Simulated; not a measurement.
The calculation used an electronic-structure code, DFT PBE, scalar-relativistic, plane waves, PAW. All cells share a 420 eV cutoff and Γ-centred k meshes spaced about 0.3 Å⁻¹ or finer (0.25 for metals, 2π included). No spin polarisation.

Structures of Sn₃C₂, relaxed with PBE:

#1.

```cif
data_structure
_symmetry_space_group_name_H-M 'P4/mbm'
_symmetry_Int_Tables_number 127
_cell_length_a 8.0758
_cell_length_b 8.0758
_cell_length_c 3.3792
_cell_angle_alpha 90.000
_cell_angle_beta 90.000
_cell_angle_gamma 90.000
_cell_volume 220.39
loop_
_atom_site_label
_atom_site_type_symbol
_atom_site_symmetry_multiplicity
_atom_site_Wyckoff_symbol
_atom_site_fract_x
_atom_site_fract_y
_atom_site_fract_z
_atom_site_occupancy
Sn1 Sn 4 h 0.80822 0.30822 0.50000 1
Sn2 Sn 2 a 0.50000 0.50000 0.00000 1
C1 C 4 g 0.94358 0.44358 0.00000 1
```

#2.

```cif
data_structure
_symmetry_space_group_name_H-M 'R-3m:H'
_symmetry_Int_Tables_number 166
_cell_length_a 3.5137
_cell_length_b 3.5137
_cell_length_c 24.2686
_cell_angle_alpha 90.000
_cell_angle_beta 90.000
_cell_angle_gamma 120.000
_cell_volume 259.48
loop_
_atom_site_label
_atom_site_type_symbol
_atom_site_symmetry_multiplicity
_atom_site_Wyckoff_symbol
_atom_site_fract_x
_atom_site_fract_y
_atom_site_fract_z
_atom_site_occupancy
Sn1 Sn 6 c 0.00000 0.00000 0.77849 1
Sn2 Sn 3 a 0.00000 0.00000 0.00000 1
C1 C 6 c 0.66667 0.33333 0.93565 1
```

With PBE the energies per atom relative to #1 are: #2 +262 meV.

Question: Does r2SCAN, as single points on these cells at 500 eV, keep the order?

Answer: The order stays #1 < #2.

| cell | group | coarse PBE screen (meV/atom, to 10) | PBE, fine mesh (meV/atom) | r2SCAN at the PBE cell (meV/atom) | r2SCAN pressure (GPa) | gap PBE (eV) | gap r2SCAN (eV) |
| --- | --- | --- | --- | --- | --- | --- | --- |
| #1 | P4/mbm | 0 | 0 | 0 | -1.7 | 0.00 | 0.00 |
| #2 | R-3m | 50 | 262 | 225 | -2.5 | 0.00 | 0.00 |

Energies count from #1, gaps are read on the mesh, and pressure is positive in compression.

Even the lowest cell shown lies +0.76 eV/atom against the elements' standard structures at this level. With atoms moved at random, #1 (by 60 meV/atom) fell into a lower structure. #2 had no clear such test and can be a saddle point.

Wall-clock times, where recorded: r2SCAN single point (2 runs, 5 to 10 atoms), 60 to 66 s each on one thread; PBE cell relaxation (2 runs, 5 to 10 atoms), 74 s to 3.7 min each on one thread; PBE phonon run, 8.4 min on 3 threads. They ran on Arm Neoverse V2. Launch command of the longest: `dft run input.yaml --threads 3 --pin off --max-ram 7680MiB --backend cpu --events-out ev --progress --plain --runs-dir out`. Each time covers all that its run computed. The hosts were shared, and the program was a development build.
